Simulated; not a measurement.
**AsP: relaxation**

input.yaml:

```yaml
crystal:
  lattice:
    - [0.0, 2.637893, 2.637893]
    - [2.637893, 0.0, 2.637893]
    - [2.637893, 2.637893, 0.0]
  atoms:
    - { symbol: P, position: [0.5, 0.5, 0.5] }
    - { symbol: As, position: [0.0, 0.0, 0.0] }
  symmetry: { tolerance: 0.0003 }
kpoints:
  mp_grid: { grid: [11, 11, 11], shift: [0, 0, 0] }
magnetization:
  spin_polarized: false
scf:
  occupations: { method: fermi_dirac }
  lower_state_search: "off"
hamiltonian:
  pseudopotentials: { kind: paw }
  xc: pbe
basis:
  ecutwfc: 420
  fft_grid_basis: typed
relax:
  max_steps: 60
  cell: { p_target: 0.0 }
  f_tol: 0.03
output:
  forces: true
  stress: true
  eigenvalues: true
  bader: true
  populations: true
  elf: true
  write_potential: true
  volumetric_format: npy
  dos:
    e_range: [-12, 8]
    de: 0.05
    projected: { site_lists: { As: [As], P: [P] } }
checkpoint:
  read: saved_state
```

Run with:

```bash
dft run input.yaml --threads 2 --pin off --max-ram 2560MiB --backend cpu --events-out ev --progress --plain --runs-dir out
```

Origin of the cell: a known structure type with other elements, at an estimated volume, so it need not be a known compound.

The smearing width isn't typed, so it takes its default of 0.1 eV.

The saved state is a converged single point of the same cell.

Steps («new basis» is an SCF on plane waves selected anew at the same cell):

```json
{"step": "1", "ΔF (meV/atom)": "0.0", "max force component (eV/Å)": "0.000", "P (GPa)": "-3.15", "volume (Å³)": "36.71", "SCF iterations": "6", "step was": "accepted"}
{"step": "2", "ΔF (meV/atom)": "-7.4", "max force component (eV/Å)": "0.000", "P (GPa)": "0.11", "volume (Å³)": "35.24", "SCF iterations": "6", "step was": "accepted"}
{"step": "3", "ΔF (meV/atom)": "-7.4", "max force component (eV/Å)": "0.000", "P (GPa)": "-0.01", "volume (Å³)": "35.28", "SCF iterations": "6", "step was": "accepted"}
{"step": "4", "ΔF (meV/atom)": "-7.3", "max force component (eV/Å)": "0.000", "P (GPa)": "-0.01", "volume (Å³)": "35.28", "SCF iterations": "6", "step was": "new basis"}
```

The starting structure.

Space group Fm-3m (No. 225); the run's cell has a = 3.731 Å, b = 3.731 Å, c = 3.731 Å, α = 60.00°, β = 60.00°, γ = 60.00°. Shortest distances: As–P 2.64 Å.

After:

Space group Fm-3m (No. 225); the run's cell has a = 3.681 Å, b = 3.681 Å, c = 3.681 Å, α = 60.00°, β = 60.00°, γ = 60.00°. Shortest distances: As–P 2.60 Å.

```yaml
crystal:
  lattice:
    - [0.00000, 2.60319, 2.60319]
    - [2.60319, 0.00000, 2.60319]
    - [2.60319, 2.60319, 0.00000]
  atoms:
    - { symbol: P, position: [0.50000, 0.50000, 0.50000] }
    - { symbol: As, position: [0.00000, 0.00000, 0.00000] }
```

* Free energy lowered by: 7.3 meV/atom
* Volume change: -3.89 %
* Final pressure: -0.01 GPa
* Relaxation steps listed: 4
* Gap on the mesh: none (metal)

Caveats: the relaxation held the start's symmetry, so the end may be a saddle point.

It ran for 13 s on 2 threads of Arm Neoverse V1, with other jobs on the host, peak memory 0.33 GiB, from a saved density.
